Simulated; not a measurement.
## fluorite-structured NdTe₂

The computed numbers are results of PBE, scalar-relativistic (collinear spin) in a plane-wave PAW code at 420 eV, 8×8×8 k-mesh, Gaussian smearing of 0.05 eV; PAW files: the program's generated set soft_2.

```xyz
3
Lattice="0.0000 3.7708 3.7708 3.7708 0.0000 3.7708 3.7708 3.7708 0.0000" Properties=species:S:1:pos:R:3 pbc="T T T"
Nd    0.0000    0.0000    0.0000
Te    1.8854    1.8854    1.8854
Te    5.6561    5.6561    5.6561
```

This is a trial structure; measured cells of the compound in the Crystallography Open Database are in space group P4/nmm.

Magnetic state: ferromagnetic, site spin moments Nd 3.25 μB.

Which orbitals carry the states at the Fermi level, and how many states are there?

Within 0.1 eV of it: Te 5p 61 %, Nd 4f 27 %, Nd 5d 11 % (shares among the projected shells). The Fermi level sits on a steep edge: the density of states is 6.7, 4.1 and 3.7 states/eV per cell at −0.1, 0 and +0.1 eV.

Density of states (tetrahedra, averaged over 0.5 eV; states/eV per cell of 3 atoms; energy in eV from the Fermi level):

```tsv
E (eV)	DOS
-4.10	0.0
-3.60	1.0
-3.10	2.7
-2.60	4.9
-2.10	3.2
-1.60	1.5
-1.10	3.0
-0.60	6.4
-0.10	6.7
0.40	5.8
0.90	2.6
1.40	0.3
1.90	6.2
2.40	9.6
2.90	5.0
3.40	1.5
3.90	2.6
4.40	2.9
4.90	3.2
5.40	2.6
5.90	1.6
```

Without a U the open 4f shell is pinned at the Fermi level, an artefact: in the real crystal it splits into occupied and empty levels away from it, and its large orbital moment is missing here. For elements this heavy, spin–orbit coupling would shift levels and gaps; it isn't included here. The run wasn't fully tested for a lower electronic state. Site moments are of spin, integrated over atomic spheres. The run holds 0.5 f electrons more on Nd than the trivalent ion has, so it is between trivalent and divalent here. In such compounds it is trivalent as a rule, so this state is likely an artefact, and the extra f charge swells the ion.

The state of the open shells isn't shown to be the lowest, and forces and pressures are less sure for it.

Run time: the run behind this (3 atoms in its input, 2 SCF iterations) took 20 s of wall time on 2 threads of Arm Neoverse V2, with a peak memory of 0.67 GiB. The command was `dft run input.yaml --threads 2 --pin off --max-ram 2662MiB --backend cpu --events-out ev --progress --plain --runs-dir out`. The host was shared with other jobs. The program was a development build.
